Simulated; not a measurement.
Below is a relaxed structure of Zn3CdS4. The cell was found from a structure generator's guess, not taken from experiment.

The calculation used DFT PBE, scalar-relativistic, plane waves, PAW. Cutoff 420 eV, Γ-centred mesh, Gaussian smearing, no spin polarisation.

```xyz
8
Lattice="3.9201 0.0000 0.0000 -1.9601 3.3949 0.0000 0.0000 0.0000 12.9608" Properties=species:S:1:pos:R:3 pbc="T T T"
Zn    0.0000    2.2633    6.5148
Zn    1.9601    1.1316    3.3953
Zn    1.9601    1.1316    9.6272
Cd    0.0000    2.2633    0.0832
S     0.0000    2.2633    2.6335
S     0.0000    2.2633    8.8752
S     1.9601    1.1316    5.7552
S     1.9601    1.1316   11.9780
```

Formation energies are uncorrected and refer to the elements' standard structures at the same level.

Task: Find its symmetry and describe it.

Result: P3m1 (No. 156), with Zn and Cd ordered on wurtzite sites. Conventional cell: a = 3.920 Å, c = 12.961 Å. Around Zn on its first site lie 4 S at 2.36–2.39 Å; Zn on its second site has 4 S at 2.36–2.39 Å; around Cd lie 4 S at 2.50–2.55 Å; S on its first site is surrounded by 3 Zn at 2.39 Å and 1 Cd at 2.55 Å; 4 more sites not described.

Task: What is its formation energy per atom?

Result: −0.757 eV/atom. It lies below the elements, which doesn't yet make it stable against other compounds or structures.

Task: Is it a metal?

Result: No, the gap on the 12×12×2 mesh is 1.53 eV.

The last run used a 12×12×2 mesh (in the run's order of axes) for its 8-atom cell and Gaussian smearing of 0.02 eV. Kohn–Sham gaps at this level usually fall short of measured ones. The reference form of S is held partly by dispersion forces, which this level lacks. A later test with randomly moved atoms came back to the same energy, though modes that don't fit the test's cell weren't probed.

Wall-clock times with 8 atoms in the input, where recorded: PBE single point, 2.1 s; PBE cell relaxation, 15 s. They ran on 4 threads of AMD EPYC 7R43 (Zen 3). Launch command: `dft run input.yaml --threads 4 --pin off --max-ram 8192MiB --backend cpu --events-out ev --progress --plain --runs-dir out`. The times give a sense of scale, and aren't a controlled comparison. The hosts were shared, so the times are rough. The program was a development build.
